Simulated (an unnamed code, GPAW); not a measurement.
# An Al chain with one Cu atom in line: relaxation, then transmission at several levels, part 2 of 4

Wanted: T(E) of an Al chain with one Cu atom in line at a relaxed geometry in two programs, beside the unrelaxed structure.

GPAW 26.7.0 and the unnamed code; unnamed-code plane waves; relaxation of the junction with the lead ends held; PAW set soft_1 (the session's first sound run).

So far. Step 2 (Relaxation): The relaxation lowered the energy of the cell by 0.168 eV.

## (3) Plane waves, PBE

Plane waves give the reference curve, free of the bias of atom-centred orbitals.

This step: unnamed-code plane waves; Landauer transmission by layers, zero bias; PAW set soft_1 (unnamed code).

File input.yaml:

```yaml
crystal:
  lattice:
    - [9.0, 0.0, 0.0]
    - [0.0, 9.0, 0.0]
    - [0.0, 0.0, 35.8478]
  atoms:
    - { symbol: Al, position: [0.5, 0.5, 0.0334748576] }
    - { symbol: Al, position: [0.5, 0.5, 0.1004245728] }
    - { symbol: Al, position: [0.5, 0.5, 0.167374288] }
    - { symbol: Al, position: [0.5, 0.5, 0.2343240031] }
    - { symbol: Al, position: [0.5, 0.5, 0.3012737183] }
    - { symbol: Al, position: [0.4272847742, 0.4220505802, 0.3653673166] }
    - { symbol: Al, position: [0.4923434546, 0.4893217932, 0.4333033101] }
    - { symbol: Cu, position: [0.5009423429, 0.4984144717, 0.4999642293] }
    - { symbol: Al, position: [0.4921604202, 0.4892304681, 0.5666021748] }
    - { symbol: Al, position: [0.4270958016, 0.4227154809, 0.6345769381] }
    - { symbol: Al, position: [0.5, 0.5, 0.6987262817] }
    - { symbol: Al, position: [0.5, 0.5, 0.7656759969] }
    - { symbol: Al, position: [0.5, 0.5, 0.832625712] }
    - { symbol: Al, position: [0.5, 0.5, 0.8995754272] }
    - { symbol: Al, position: [0.5, 0.5, 0.9665251424] }
kpoints:
  mp_grid: { grid: [1, 1, 2] }
hamiltonian:
  xc: pbe
  pseudopotentials: { kind: paw, paw: { folder: soft_1 } }
scf:
  occupations: { method: fermi_dirac, width: 0.1 }
output:
  transmission:
    leads: [[0, 1]]
    e_range: [-2, 2]
    de: 0.025
    kmesh: [1, 1]
    reduced_basis: true
  write_potential: true
  write_density: true
  volumetric_format: npy
```

Launch:

```
$ dft run input.yaml --threads 4 --pin off --max-ram 8192MiB --backend cpu --events-out ev --progress --plain --runs-dir out
```

Numbers of over 12 decimals in the logs are rounded to 6 here.

What it wrote:

```text
[...]
Crystal: 15 atoms, lattice volume = 2903.672 Å³
Basis set: ecut = 420 eV, 56731 PW (Γ)
Bands: 46, of which v1, the nominal top of the filled ones, is band 31 counted from 1 (30 counted from 0)
Symmetry: 1 space group operations
[...]
k-points: 2
[...]
SCF iter   1: F=—  HF=-14125.394750 eV  |F-HF|=—  |Δ(HF+E_count)|=         —  Δρ=1.69e-2  dr2=1.47e1  ethr=3.10e-3  ⟨swp⟩=7.5  Hψ=470  notcnv=0
[...]
SCF iter  18: F=-14122.750099 eV  HF=-14122.750099 eV  |F-HF|=4.70e-9  |Δ(HF+E_count)|=   8.03e-8  Δρ=4.87e-7  dr2=1.94e-8  ethr=1.64e-10  ⟨swp⟩=9.5  Hψ=386  notcnv=0
SCF 1 converged in 18 iterations: F = -14122.750099 eV  dr2 = 1.94e-8
[...]
transmission: 45 of 270 steps passed
transmission: 90 of 270 steps passed
[...]
transmission: 270 of 270 steps passed
WARN: The output density's exchange-correlation potential varies sharply where the density is thin. Do not read a vacuum level from v_tot or v_xc, or from such a field of the output density. On a cell that repeats whose density bears no net charge and no dipole along the vacuum's axis use v_es (v_loc + v_h of the components); under efield.dipole_correction with no amplitude use v_es + v_field, which holds any externa [...]
SCF converged after 18 iterations
Free energy (F): -14122.750099 eV
[...]
Internal energy: -14122.060236 eV  (E = F + TS)
E sigma→0 (E₀):  -14122.405167 eV
Entropy (-TS):   -0.689863 eV (-45.991 meV/atom)
Fermi energy:    -2.983351 eV
[...]
--- Band table (eV) ---
  k-point 0: bands = [... 27 lower, -3.2515, -3.2310, -3.1076, -2.9301, -2.8656, -2.8318, -2.7552, -2.3519, ... 11 higher]
  k-point 1: bands = [... 27 lower, -3.2436, -3.1199, -3.0839, -3.0682, -2.9492, -2.6742, -2.6310, -2.5252, ... 11 higher]
--- Transmission ---
  basis      : 717 plane waves across, 45 finite elements along
  points     : 1, standing for a mesh of 1 x 1
  filling    : by the input's occupations and mesh, since the crystals that have channels conduct as metals do. If one of these is a semiconductor, that mesh has misplaced its level
  energies   : 161 from -2.000000 to 2.000000 eV about the Fermi level, 0.025000 eV apart; the leads are filled to 0.000000 eV, and channels, transmission and decay are at 0.000000 eV
  crystal 0  : Al1, at the sites [0, 1], period 2.4000 Å, over 24.00 Å; its Hamiltonian steps by up to 10.9 meV
    offset         : up to 0.0000 Å between an atom of the period and one for which it stands
    filled         : 19.3 meV over the level at which it is neutral
    channels       : 2.000000e0 a spin
    conductance    : 1.9131e14 S/m² at 300 K; may be off by some 0.0 % by where its bands' edges are placed, 0.0 % from the distance to neutral
  junction   : crystal 0 to crystal 0, 0.70 to 34.15 Å
    transmission   : 1.060988e0 a spin
    error estimate : 3.011221e-4 a spin from the reduction of the transverse basis, at the most 1.823133e-3 at -0.325000 eV
    conductance    : 1.0147e14 S/m² at 300 K (1.0147e14 on every other energy)
    error estimate : 0.0 % from the energy spacing and 0.0 % from band edges of the leads and from resonances (wavevectors taken as independent; lower de), 0.0 % from the reduction of the transverse basis, 1.0 % from the steps of its leads' Hamiltonians or their offsets (lay more layers), 0.9 % from the distance to neutral
    resistance     : 4.6279e-3 Ω µm² beyond half of each lead's own
```

Run time: 46 s. Hardware: 4 threads of AMD EPYC 9R14 (Zen 4), shared host; peak memory 2.4 GiB; 2.4 min of CPU time.

The column dr2 measures how far the density is from self-consistency, as an energy; F and HF (Harris–Foulkes) agree once it is small.

This step gave:

| Quantity | Value |
| --- | --- |
| free energy | -14122.7501 eV |
| lead level | 0 eV from the Fermi level |
| transmission at the Fermi level (one spin) | 1.061 |
| open channels of the lead at the Fermi level (one spin) | 2 |
| step of the potential along the lead | 10.9 meV |
| offset of the lead | 0 Å |
| filling of the lead less its bulk value, in size | 19.3 meV |
| conductance | 1.061 G₀ |

One spin. Table of transmission, zone mean by energy, zero at the Fermi level:

```
energy (eV)  transmission, zone mean
     -2.000                   7.0e-5
     -1.900                   0.0866
     -1.800                    0.235
     -1.700                    0.399
     -1.600                    0.584
     -1.500                    0.796
     -1.400                    0.986
     -1.375                    1.000
     -1.300                    0.700
     -1.200                        0
     -1.100                        0
     -1.000                        0
     -0.900                        0
     -0.800                        0
     -0.700                        0
     -0.600                        0
     -0.500                        0
     -0.400                    0.198
     -0.300                     1.01
     -0.200                     1.01
     -0.100                     1.01
      0.000                     1.06
      0.100                     1.11
      0.200                     1.10
      0.300                     1.05
      0.400                     1.01
      0.500                     1.01
      0.600                     1.06
      0.700                     1.19
      0.800                     1.39
      0.900                     1.42
      1.000                     1.55
      1.100                     1.59
      1.200                     1.63
      1.300                     1.66
      1.400                     1.71
      1.500                     1.76
      1.600                     1.82
      1.700                     1.88
      1.800                     1.94
      1.900                     1.99
      2.000                     2.04
```

One spin. Open channels, zone mean against energy, zero at the Fermi level:

energy (eV), open channels, zone mean and a bar:
```
   -2.000       1.00 ##########
   -1.900       1.00 ##########
   -1.800       1.00 ##########
   -1.700       1.00 ##########
   -1.600       1.00 ##########
   -1.500       1.00 ##########
   -1.400       1.00 ##########
   -1.300       1.00 ##########
   -1.200       0.00 
   -1.100       0.00 
   -1.000       0.00 
   -0.900       0.00 
   -0.800       0.00 
   -0.700       0.00 
   -0.600       0.00 
   -0.500       0.00 
   -0.400       2.00 ####################
   -0.300       2.00 ####################
   -0.200       2.00 ####################
   -0.100       2.00 ####################
    0.000       2.00 ####################
    0.100       2.00 ####################
    0.200       2.00 ####################
    0.300       2.00 ####################
    0.400       2.00 ####################
    0.500       2.00 ####################
    0.600       2.00 ####################
    0.700       2.00 ####################
    0.800       2.00 ####################
    0.900       2.00 ####################
    1.000       3.00 ##############################
    1.100       3.00 ##############################
    1.200       3.00 ##############################
    1.300       3.00 ##############################
    1.400       3.00 ##############################
    1.500       3.00 ##############################
    1.600       3.00 ##############################
    1.700       3.00 ##############################
    1.800       3.00 ##############################
    1.900       3.00 ##############################
    2.000       3.00 ##############################
```

Crystal 0, spin -, k parallel (0, 0); distinct values, listed up to 1.5 1/Å. The Im kz of the slowest decaying states by energy, zero at the Fermi level:

```
energy (eV)  decay 1 (Å⁻¹)  decay 2 (Å⁻¹)  decay 3 (Å⁻¹)  decay 4 (Å⁻¹)
     -2.000          0.671          0.671           1.15           1.26
     -1.800          0.627          0.627           1.13           1.24
     -1.600          0.581          0.581           1.10           1.22
     -1.400          0.530          0.530           1.08           1.20
     -1.200         0.0404          0.474          0.474           1.06
     -1.000         0.0806          0.410          0.411           1.03
     -0.800          0.101          0.335          0.335           1.00
     -0.600          0.113          0.236          0.237          0.978
     -0.400          0.119          0.951           1.08           1.16
     -0.200          0.121          0.923           1.06           1.14
      0.000          0.119          0.894           1.03           1.12
      0.200          0.112          0.864           1.01           1.09
      0.400          0.101          0.833          0.980           1.07
      0.600         0.0826          0.801          0.952           1.05
      0.800         0.0512          0.767          0.924           1.02
      1.000          0.732          0.896          0.994           1.08
      1.200          0.695          0.866          0.967           1.06
      1.400          0.656          0.835          0.939           1.03
      1.600          0.615          0.803          0.911           1.00
      1.800          0.570          0.769          0.882          0.977
      2.000          0.521          0.734          0.851          0.950
```

Crystal 0, spin -, k parallel (0, 0). Re kz of states that move upwards against energy, zero at the Fermi level:

```
energy (eV)  channel 1 (Å⁻¹)  channel 2 (Å⁻¹)  channel 3 (Å⁻¹)
     -2.000             1.13                -                -
     -1.900             1.15                -                -
     -1.800             1.17                -                -
     -1.700             1.18                -                -
     -1.600             1.20                -                -
     -1.500             1.22                -                -
     -1.400             1.24                -                -
     -1.300             1.27                -                -
     -1.200                -                -                -
     -1.100                -                -                -
     -1.000                -                -                -
     -0.900                -                -                -
     -0.800                -                -                -
     -0.700                -                -                -
     -0.600                -                -                -
     -0.500                -                -                -
     -0.400           0.0147           0.0222                -
     -0.300            0.168            0.169                -
     -0.200            0.238            0.238                -
     -0.100            0.291            0.291                -
      0.000            0.336            0.336                -
      0.100            0.375            0.376                -
      0.200            0.411            0.412                -
      0.300            0.444            0.444                -
      0.400            0.475            0.475                -
      0.500            0.504            0.504                -
      0.600            0.531            0.531                -
      0.700            0.557            0.557                -
      0.800            0.581            0.582                -
      0.900            0.605            0.605                -
      1.000            -1.26            0.628            0.628
      1.100            -1.24            0.650            0.650
      1.200            -1.22            0.671            0.672
      1.300            -1.20            0.692            0.692
      1.400            -1.19            0.712            0.712
      1.500            -1.17            0.732            0.732
      1.600            -1.16            0.751            0.751
      1.700            -1.15            0.769            0.769
      1.800            -1.13            0.787            0.787
      1.900            -1.12            0.805            0.805
      2.000            -1.11            0.822            0.822
```

The electrostatic potential energy of an electron (with the applied field's), less the Fermi level, planar mean oscillates, so the rows of the table below give means over windows of 2.39 Å about each position, cut where the curve ends. Its maxima inside the range that stand out by 2 % of the span (Å: eV): 2.4: 3.83, 4.8: 3.83, 7.2: 3.81, 9.6: 3.79, 11.9: 3.69, 14.2: 3.56, 16.9: 3.63, 19.0: 3.63, 21.7: 3.56, 23.9: 3.70, 26.3: 3.79, 28.7: 3.81, 31.1: 3.83, 33.5: 3.83. Its first 14 minima: 0.9: 3.16, 3.3: 3.16, 6.3: 3.15, 8.1: 3.14, 10.5: 3.14, 13.4: 3.03, 15.2: 2.79, 17.9: 2.23, 20.6: 2.79, 22.4: 3.03, 25.4: 3.13, 27.8: 3.14, 29.6: 3.15, 32.6: 3.16.

Electrostatic potential energy of an electron (with the applied field's), less the Fermi level, planar mean against z; means over each step:

```
z (Å)  electrostatic potential energy of an electron (with the applied field's), less the Fermi level, planar mean (eV)
 1.20                                                                                                              3.41
 3.58                                                                                                              3.41
 5.97                                                                                                              3.40
 8.36                                                                                                              3.38
10.75                                                                                                              3.37
13.14                                                                                                              3.27
15.53                                                                                                              3.08
17.92                                                                                                              3.02
20.31                                                                                                              3.07
22.70                                                                                                              3.27
25.09                                                                                                              3.37
27.48                                                                                                              3.39
29.87                                                                                                              3.40
32.26                                                                                                              3.41
34.65                                                                                                              3.38
```

The valence density, planar mean by z:

z (Å), valence density, planar mean (e/Å³) and a bar:
```
        0      0.018 
        1      0.013 
        2      0.017 
        3      0.016 
        4      0.014 
        5      0.017 
        6      0.013 
        7      0.018 
        8      0.014 
        9      0.016 
       10      0.017 
       11      0.014 
       12      0.018 #
       13      0.014 
       14      0.017 
       15      0.014 
       16      0.014 
       17      0.017 
       18      0.311 ##############################
       19      0.016 
       20      0.013 
       21      0.015 
       22      0.017 
       23      0.014 
       24      0.018 #
       25      0.013 
       26      0.017 
       27      0.015 
       28      0.015 
       29      0.017 
       30      0.013 
       31      0.018 
       32      0.013 
       33      0.017 
       34      0.016 
       35      0.014
```

T at the Fermi level is 1.06 of 2 open channels a spin.

(Part 2 of 4 ends here.)

[Logs are printed without paths, hosts, clocks, repeated set-up lines and the standing remarks that a program may print on its own settings, such as how far it seeks lower states.]

[Hosts, paths, dates, database ids (printed as entryN), source tags and the programs' standing remarks are cut or masked in the printed files.]
